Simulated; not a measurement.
Elastic constants of TaTe: input and output

All numbers below come from an electronic-structure code, DFT PBE, scalar-relativistic, plane waves, PAW.

It can be run as:
```bash
dft run input.yaml --threads 1 --pin off --backend cpu --events-out ev --progress --plain --runs-dir out  # memory cap (--max-ram) not shown
```

Input (bare energies are in eV):
```yaml
crystal:
  lattice:
    - [0.0, 2.8544266668, 2.8544266668]
    - [2.8544266668, 0.0, 2.8544266668]
    - [2.8544266668, 2.8544266668, 0.0]
  atoms:
    - { symbol: Ta, position: [0.0, 0.0, 0.0] }
    - { symbol: Te, position: [0.5, 0.5, 0.5] }
basis:
  ecutwfc: 420
kpoints:
  mp_grid: { grid: [12, 12, 12] }
hamiltonian:
  xc: pbe
scf:
  occupations: { method: fermi_dirac, width: 0.15 }
output:
  forces: true
  stress: true
  eigenvalues: true
elastic:
  mode: clamped_ion
  amplitude: 0.005
```

From the output:
```
--- Elastic constants: 2 strain directions × 4 members + reference (group order 48) ---
  dense FFT box of the reference and of every strained cell: 30×30×30
  strains applied: 11, 23; error gains: componentwise 1.00 (the most a stress slope's error grows in a printed constant), spectral 1.73 (1 for all six strains in a standard setting)
  C = ∂σ_k/∂η_j (tension-positive GPa; Voigt order 11 22 33 23 13 12):
       221.467     44.226     44.226      0.000     -0.000     -0.000
        44.226    221.467     44.226      0.000     -0.000     -0.000
        44.226     44.226    221.467     -0.000     -0.000      0.000
        -0.000      0.000      0.000    -35.274      0.000     -0.000
         0.000     -0.000     -0.000     -0.000    -35.274     -0.000
         0.000     -0.000      0.000     -0.000      0.000    -35.274
  reference stress σ⁰ (GPa):      0.009      0.009      0.009      0.000      0.000      0.000
  C* (energy form; C + prestress term) asymmetry max|C*_kj − C*_jk| = 1.421e-14 GPa — a small one proves nothing (zero by symmetry where the batch's group is 432, −43m or m−3m); a large one is finite-difference/SCF noise where every solve ...
  moduli (Voigt/Reuss/Hill, GPa): K = 103.31/103.31/103.31   G = 14.28/-80.02/-32.87   E = -110.31   ν = 0.678
  mechanically stable: NO (min eigenvalue of sym C = -35.27 GPa)
  strain η (Voigt 11):  stress-route row diagonal C_11 = 221.47 GPa, energy-path curvature d²(F+E_count+ΔE)/dδ²/Ω₀ = 221.42 GPa
    cells at ±δ against ±2δ: C11 221.64 and 222.15 GPa, apart by 0.23 % of the column's largest entry
         δ    σ_11 (GPa) F (eV) n_scf n_hpsi n_pw
    -1.000e-2      -2.3619      -16910.7112040       9   67081    930
    -5.000e-3      -1.1369      -16910.7137327       4   48274    934
     5.000e-3       1.0795      -16910.7137448       5   58450    941
     1.000e-2       2.0812      -16910.7114437       8   58028    941
  strain η (Voigt 23):  stress-route row diagonal C_44 = -35.27 GPa, energy-path curvature d²(F+E_count+ΔE)/dδ²/Ω₀ = -35.31 GPa
    cells at ±δ against ±2δ: C44 -35.28 and -35.28 GPa, apart by 0.01 % of the column's largest entry
         δ    σ_23 (GPa) F (eV) n_scf n_hpsi n_pw
    -1.000e-2       0.3528      -16910.7150553       8  105352    934
    -5.000e-3       0.1764      -16910.7146695       4   82042    934
     5.000e-3      -0.1764      -16910.7146695       4   80633    934
     1.000e-2      -0.3528      -16910.7150553       8   98608    934
```

The cell was built by swapping an element in a database structure (itself possibly hypothetical) and relaxing; it need not be the stable form of this composition. In a metal, frequencies and elastic constants depend on the k mesh and the smearing, soft modes and shear constants most. Spin–orbit coupling is left out, which can shift energies with elements as heavy as these.

As the tensor has a negative eigenvalue, the Reuss and Hill moduli of a polycrystal, and E and ν formed from them, have no physical meaning here.

Every atom sits on an inversion centre, so no strain shifts the atoms against each other, and clamped-ion and relaxed constants are the same.

The PBE elastic-constant run behind this (2 atoms in its input) took 74 s on one thread (processor not recorded). The program was a development build.
